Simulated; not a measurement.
**Calculated electrostatic potentials at the Si nuclei for Ta₅Si₃ under strain**

Cell: an entry of the Crystallography Open Database (COD), relaxed with PBE at fixed cell and then changed (z stretched by 3 %, ions relaxed).

```yaml
crystal:
  lattice:
    - [-3.25850, 3.25850, 6.11459]
    - [3.25850, -3.25850, 6.11459]
    - [3.25850, 3.25850, -6.11459]
  atoms:
    - { symbol: Ta, position: [0.81548, 0.31548, 0.82959] }
    - { symbol: Ta, position: [0.31548, 0.48589, 0.50000] }
    - { symbol: Ta, position: [0.48589, 0.98589, 0.17041] }
    - { symbol: Ta, position: [0.98589, 0.81548, 0.50000] }
    - { symbol: Ta, position: [0.68452, 0.51411, 0.50000] }
    - { symbol: Ta, position: [0.18452, 0.68452, 0.17041] }
    - { symbol: Ta, position: [0.01411, 0.18452, 0.50000] }
    - { symbol: Ta, position: [0.51411, 0.01411, 0.82959] }
    - { symbol: Ta, position: [0.00000, 0.00000, 0.00000] }
    - { symbol: Ta, position: [0.50000, 0.50000, 0.00000] }
    - { symbol: Si, position: [0.25000, 0.25000, 0.00000] }
    - { symbol: Si, position: [0.75000, 0.75000, 0.00000] }
    - { symbol: Si, position: [0.86975, 0.36975, 0.23950] }
    - { symbol: Si, position: [0.36975, 0.13025, 0.50000] }
    - { symbol: Si, position: [0.13025, 0.63025, 0.76050] }
    - { symbol: Si, position: [0.63025, 0.86975, 0.50000] }
```

Sites (sets of like atoms) are named by element and the number of their first atom in this list.

Method: Kohn–Sham DFT, PBE, plane waves and PAW, scalar-relativistic, 420 eV cutoff, Γ-centred 8×8×8 k-points, Fermi–Dirac smearing 0.05 eV.

The potential at a nucleus is that of all electrons and the other nuclei. A higher potential binds the core electrons more strongly, so differences between sites of one element are the initial-state part of core-level shifts.

(1) Rank the Si sites by the potential at the nucleus, lowest first, and give each against the lowest.
A. atom 11: 10 Ta at 2.72–3.06 Å
B. atom 13: 1 Si at 2.40 Å, 8 Ta at 2.55–2.67 Å

Results:

(1) B (0.00 V), A (0.51 V).

The run behind this (16 atoms in its input) took 48 s of wall time on 4 threads of Intel Xeon Platinum 8488C (Sapphire Rapids), with a peak memory of 1.8 GiB. Launch command: `dft run input.yaml --threads 4 --pin off --max-ram 8192MiB --backend cpu --events-out ev --progress --plain --runs-dir out`. The host was shared, and the program was a development build.
